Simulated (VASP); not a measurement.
# CdO in VASP: work function with PBE

Aim: the work function of CdO with PBE.

Everything below comes from runs of VASP 6.6.1. Logs are shortened: lines on timing, memory, paths and dates and some standing lists are left out, and cuts for length are marked.

### Step 1. The structure

The cell holds a slab with vacuum, 8 atoms: a = 3.323 Å, b = 3.323 Å, c = 21.050 Å, α = 90.00°, β = 90.00°, γ = 90.00°.

The cell was built by a generator and needn't be a form met in nature.

### Step 2. Work function, PBE

Input file INCAR:

```
SYSTEM = CdO
  ALGO = Normal
  DIPOL = 0.5 0.5 0.500
  EDIFF = 1E-6
  ENCUT = 520
  GGA = PE
  IDIPOL = 3
  ISIF = 2
  ISMEAR = 0
  LASPH = .TRUE.
  LCHARG = .TRUE.
  LDIPOL = .TRUE.
  LELF = .TRUE.
  LREAL = .FALSE.
  LVACPOTAV = .TRUE.
  LVHAR = .TRUE.
  LWAVE = .FALSE.
  NELM = 100
  PREC = Accurate
  SIGMA = 0.03
```

Input file KPOINTS:

```
k-points
0
G
  8 8 1
  0 0 0
```

Input file POSCAR:

```
CdO                                     
1.0
    3.3234019000      0.0000000000      0.0000000000
    0.0000000000      3.3234019000      0.0000000000
    0.0000000000      0.0000000000     21.0500000000
  Cd              O             
     4     4
Direct
     0.0000000000000000    0.0000000000000000    0.3268652524533402
     0.5000000000000000    0.5000000000000000    0.4417841019873181
     0.0000000000000000    0.0000000000000000    0.5582158980126818
     0.5000000000000000    0.5000000000000000    0.6731347475466599
     0.5000000000000000    0.5000000000000000    0.3263302340943511
     0.0000000000000000    0.0000000000000000    0.4420505473262274
     0.5000000000000000    0.5000000000000000    0.5579494526737725
     0.0000000000000000    0.0000000000000000    0.6736697659056488
```

Potentials or basis: VASP PAW PBE potentials, release 64 (Cd, O).

Launch:

```bash
> cat potpaw_PBE.64/Cd/POTCAR potpaw_PBE.64/O/POTCAR > POTCAR
> mpirun -np 1 vasp_std > vasp.out
```

OUTCAR:

```text
SYSTEM = CdO
   EDIFF = 1E-6
   ENCUT = 520
   GGA = PE
   ISIF = 2
   ISMEAR = 0
   LASPH = .TRUE.
   LREAL = .FALSE.
   NELM = 100
   PREC = Accurate

 ion  position               nearest neighbor table
   1  0.000  0.000  0.327-   5 2.35   5 2.35   5 2.35   5 2.35   6 2.42   2 3.37   2 3.37   2 3.37
                             2 3.37
   2  0.500  0.500  0.442-   6 2.35   6 2.35   6 2.35   6 2.35   5 2.43   7 2.45   1 3.37   1 3.37
                             1 3.37   1 3.37   3 3.40   3 3.40   3 3.40   3 3.40
   3  0.000  0.000  0.558-   7 2.35   7 2.35   7 2.35   7 2.35   8 2.43   6 2.45   4 3.37   4 3.37
                             4 3.37   4 3.37   2 3.40   2 3.40   2 3.40   2 3.40
   4  0.500  0.500  0.673-   8 2.35   8 2.35   8 2.35   8 2.35   7 2.42   3 3.37   3 3.37   3 3.37
                             3 3.37
   5  0.500  0.500  0.326-   1 2.35   1 2.35   1 2.35   1 2.35   2 2.43
   6  0.000  0.000  0.442-   2 2.35   2 2.35   2 2.35   2 2.35   1 2.42   3 2.45
   7  0.500  0.500  0.558-   3 2.35   3 2.35   3 2.35   3 2.35   4 2.42   2 2.45
   8  0.000  0.000  0.674-   4 2.35   4 2.35   4 2.35   4 2.35   3 2.43

  LATTYP: Found a simple tetragonal cell.
 ALAT       =     3.3234019000
 C/A-ratio  =     6.3338713262

  Lattice vectors:

 A1 = (   3.3234019000,   0.0000000000,   0.0000000000)
 A2 = (   0.0000000000,   3.3234019000,   0.0000000000)
 A3 = (   0.0000000000,   0.0000000000,  21.0500000000)

Analysis of symmetry for initial positions (statically):
=====================================================================
 Subroutine PRICEL returns:
 Original cell was already a primitive cell.

 Routine SETGRP: Setting up the symmetry group for a
 simple tetragonal supercell.

 Subroutine GETGRP returns: Found 16 space group operations
 (whereof  8 operations were pure point group operations)
 out of a pool of 16 trial point group operations.

The static configuration has the point symmetry C_4v.
 The point group associated with its full space group is D_4h.

Analysis of symmetry for dynamics (positions and initial velocities):
=====================================================================
 Subroutine PRICEL returns:
 Original cell was already a primitive cell.

 Routine SETGRP: Setting up the symmetry group for a
 simple tetragonal supercell.

 Subroutine GETGRP returns: Found 16 space group operations
 (whereof  8 operations were pure point group operations)
 out of a pool of 16 trial point group operations.

The dynamic configuration has the point symmetry C_4v.
 The point group associated with its full space group is D_4h.

 Subroutine INISYM returns: Found 16 space group operations
 (whereof  8 operations are pure point group operations),
 and found     1 'primitive' translations

----------------------------------------------------------------------------------------

                                     Primitive cell

  volume of cell :     232.4973

  direct lattice vectors                    reciprocal lattice vectors
     3.323401900  0.000000000  0.000000000     0.300896500  0.000000000  0.000000000
     0.000000000  3.323401900  0.000000000     0.000000000  0.300896500  0.000000000
     0.000000000  0.000000000 21.050000000     0.000000000  0.000000000  0.047505938

  length of vectors
     3.323401900  3.323401900 21.050000000     0.300896500  0.300896500  0.047505938

  position of ions in fractional coordinates (direct lattice)
     0.000000000  0.000000000  0.326865252
     0.500000000  0.500000000  0.441784102
     0.000000000  0.000000000  0.558215898
     0.500000000  0.500000000  0.673134748
     0.500000000  0.500000000  0.326330234
     0.000000000  0.000000000  0.442050547
     0.500000000  0.500000000  0.557949453
     0.000000000  0.000000000  0.673669766

  ion indices of the primitive-cell ions
   primitive index   ion index
                 1           1
                 2           2
                 3           3
                 4           4
                 5           5
                 6           6
                 7           7
                 8           8

----------------------------------------------------------------------------------------

 KPOINTS: k-points

Automatic generation of k-mesh.
 Grid dimensions read from file:
 generate k-points for:    8    8    1

 Generating k-lattice:

  Cartesian coordinates                     Fractional coordinates (reciprocal lattice)
     0.037612063  0.000000000  0.000000000     0.125000000  0.000000000  0.000000000
     0.000000000  0.037612063  0.000000000     0.000000000  0.125000000  0.000000000
     0.000000000  0.000000000  0.047505938     0.000000000  0.000000000  1.000000000

  Length of vectors
     0.037612063  0.037612063  0.047505938

  Shift w.r.t. Gamma in fractional coordinates (k-lattice)
     0.000000000  0.000000000  0.000000000

 Subroutine IBZKPT returns following result:
 ===========================================

 Found     15 irreducible k-points:

 Following reciprocal coordinates:
            Coordinates               Weight
  0.000000  0.000000  0.000000      1.000000
  0.125000  0.000000  0.000000      4.000000
  0.250000  0.000000  0.000000      4.000000
  0.375000  0.000000  0.000000      4.000000
  0.500000  0.000000  0.000000      2.000000
  0.125000  0.125000  0.000000      4.000000
  0.250000  0.125000  0.000000      8.000000
  0.375000  0.125000  0.000000      8.000000
  0.500000  0.125000  0.000000      4.000000
  0.250000  0.250000  0.000000      4.000000
  0.375000  0.250000  0.000000      8.000000
  0.500000  0.250000  0.000000      4.000000
  0.375000  0.375000  0.000000      4.000000
  0.500000  0.375000  0.000000      4.000000
  0.500000  0.500000  0.000000      1.000000
   k-points           NKPTS =     15   k-points in BZ     NKDIM =     15   number of bands    NBANDS=     43
   number of dos      NEDOS =    301   number of ions     NIONS =      8
   total plane-waves  NPLWV = 125440
   dimension x,y,z NGX =    28 NGY =   28 NGZ =  160
   dimension x,y,z NGXF=    56 NGYF=   56 NGZF=  320
   ions per type =               4   4
   NGX,Y,Z   is equivalent  to a cutoff of  14.01, 14.01, 12.64 a.u.
   NGXF,Y,Z  is equivalent  to a cutoff of  28.01, 28.01, 25.27 a.u.
 SYSTEM =  CdO
   PREC   = accura    normal or accurate (medium, high low for compatibility)
   ISTART =      0    job   : 0-new  1-cont  2-samecut
   ICHARG =      2    charge: 1-file 2-atom 10-const
   ISPIN  =      1    spin polarized calculation?
   LNONCOLLINEAR =      F non collinear calculations
   LSORBIT =      F    spin-orbit coupling
   LASPH  =      T    aspherical Exc in radial PAW
   ENCUT  =  520.0 eV  38.22 Ry    6.18 a.u.   6.18  6.18 39.14*2*pi/ulx,y,z
   NELM   =    100;   NELMIN=  2; NELMDL= -5     # of ELM steps
   EDIFF  = 0.1E-05   stopping-criterion for ELM
   LREAL  =      F    real-space projection
   EDIFFG = 0.1E-04   stopping-criterion for IOM
   NSW    =      0    number of steps for IOM
   IBRION =     -1    ionic relax: 0-MD 1-quasi-New 2-CG
   NFREE  =      0    steps in history (QN), initial steepest desc. (CG)
   ISIF   =      2    stress and relaxation
   ISYM   =      2    0-nonsym 1-usesym 2-fastsym
   POTIM  = 0.5000    time-step for ionic-motion
   TEBEG  =    0.0;   TEEND  =   0.0 temperature during run
   PSTRESS=    0.0 pullay stress
   NELECT =      72.0000    total number of electrons
   NUPDOWN=      -1.0000    fix difference up-down
   EMIN   =  10.00;   EMAX   =-10.00  energy-range for DOS
   EFERMI =   0.00;   METHOD = LEGACY
   ISMEAR =     0;   SIGMA  =   0.03  broadening in eV -4-tet -1-fermi 0-gaus
   EFERMI_NEDOS =   21; number of points for ismear=-14 and -15
   IALGO  =     38    algorithm
   IMIX   =      4    mixing-type and parameters
     AMIX     =   0.40;   BMIX     =  1.00
     AMIX_MAG =   1.60;   BMIX_MAG =  1.00
  volume/ion in A,a.u.               =      29.06       196.12
  Fermi-wavevector in a.u.,A,eV,Ry     =   1.107592  2.093045 16.691077  1.226760
  Thomas-Fermi vector in A             =   2.244108
   LORBIT       =      0    0 simple, 1 ext, 2 COOP (PROOUT), +10 PAW based schemes
   GGA     = PE    functional components
   LHFCALC =     F    Hartree Fock is set to
   AEXX    =    0.0000 exact exchange contribution
   IVDW    =     0    specifies the selected vdW correction
   LEPSILON=     F    determine dielectric tensor
   LRPA    =     F    only Hartree local field effects (RPA)
 non-spin polarized calculation
 Gauss-broadening in eV      SIGMA  =   0.03
  energy-cutoff  :      520.00
  volume of cell :      232.50
 maximum number of plane-waves:      6320
 NGX is ok and might be reduce to    28
   NGX = 13   NGY = 13   NGZ = 79

 number of electron      71.9999996 magnetization

 dipolmoment           0.000000      0.000000     -0.000000 electrons x Angstroem

 Free energy of the ion-electron system (eV)
  ---------------------------------------------------
  ext. energy  EPLUGINS =         0.00000000
  ---------------------------------------------------
  free energy    TOTEN  =       -30.22711839 eV

  energy without entropy =      -30.22623844  energy(sigma->0) =      -30.22667841

 E-fermi :  -1.7475     XC(G=0):  -5.9736

 val. band max:       -1.7622556182   @ k =   0.5000   0.0000   0.0000
 cond. band min:      -1.0944980906   @ k =   0.1250   0.0000   0.0000
 fundamental gap:      0.6677575276
 Fermi energy:        -1.7475001962

 k-point     1 :       0.0000    0.0000    0.0000
  band No.  band energies     occupation
      1     -18.8496      2.00000
      2     -18.6130      2.00000
      3     -18.3888      2.00000
      4     -18.3449      2.00000
      5      -8.9991      2.00000
      6      -8.9806      2.00000
[... 35 lines left out ...]
     42       2.9244      0.00000
     43       4.0655      0.00000
[... 603 lines left out ...]
      3     -18.1323      2.00000
      4     -18.1323      2.00000
      5      -8.9290      2.00000
      6      -8.9290      2.00000
[... 35 lines left out ...]
     42       6.7112      0.00000
     43       6.8523      0.00000

------------------------ aborting loop because EDIFF is reached ----------------------------------------

  FORCE on cell =-STRESS in cart. coord.  units (eV):
  Direction    XX          YY          ZZ          XY          YZ          ZX
  --------------------------------------------------------------------------------------
  -------------------------------------------------------------------------------------
  Total       -1.2760715     -1.2760715     -0.1696033      0.0000000      0.0000000      0.0000000
  in kB       -8.7936215     -8.7936215     -1.1687648      0.0000000      0.0000000      0.0000000
  external PRESSURE =      -6.2520026 kB  Pullay stress =       0.0000000 kB

 VOLUME and BASIS-vectors are now :
 -----------------------------------------------------------------------------
  energy-cutoff  :      520.00
  volume of cell :      232.50
      direct lattice vectors                 reciprocal lattice vectors
     3.323401900  0.000000000  0.000000000     0.300896500  0.000000000  0.000000000
     0.000000000  3.323401900  0.000000000     0.000000000  0.300896500  0.000000000
     0.000000000  0.000000000 21.050000000     0.000000000  0.000000000  0.047505938

 POSITION                                       TOTAL-FORCE (eV/Angst)
 -----------------------------------------------------------------------------------
      0.00000      0.00000      6.88051        -0.000000      0.000000      0.006932
      1.66170      1.66170      9.29956        -0.000000     -0.000000      0.001831
      0.00000      0.00000     11.75044        -0.000000      0.000000     -0.001831
      1.66170      1.66170     14.16949        -0.000000     -0.000000     -0.006932
      1.66170      1.66170      6.86925        -0.000000      0.000000      0.000699
      0.00000      0.00000      9.30516        -0.000000     -0.000000      0.008751
      1.66170      1.66170     11.74484         0.000000      0.000000     -0.008751
      0.00000      0.00000     14.18075        -0.000000     -0.000000     -0.000699
 -----------------------------------------------------------------------------------
    total drift:                                0.000000      0.000000      0.000000

  FREE ENERGIE OF THE ION-ELECTRON SYSTEM (eV)
  ---------------------------------------------------
  free  energy   TOTEN  =       -30.2271183895 eV

  energy  without entropy=      -30.2262384374  energy(sigma->0) =      -30.22667841

 vacuum level on the upper side and lower side of the slab         3.076         3.076
```

Run time: 6.2 min. Hardware: 1 thread of AMD EPYC 7R43 (Zen 3), shared host; peak memory 0.36 GiB.

What came out:

* Free energy: -30.2271 eV
* Largest force: 0.009 eV/Å
* Band gap on the k mesh: none (metal or under the smearing width)
* Work function of the upper face: 4.82 eV
* Work function of the lower face: 4.82 eV

Forces in eV/Å, atoms in the order of the input:
```
Cd   0.000  0.000  0.007
Cd   0.000  0.000  0.002
Cd   0.000  0.000 -0.002
Cd   0.000  0.000 -0.007
O    0.000  0.000  0.001
O    0.000  0.000  0.009
O    0.000  0.000 -0.009
O    0.000  0.000 -0.001
```
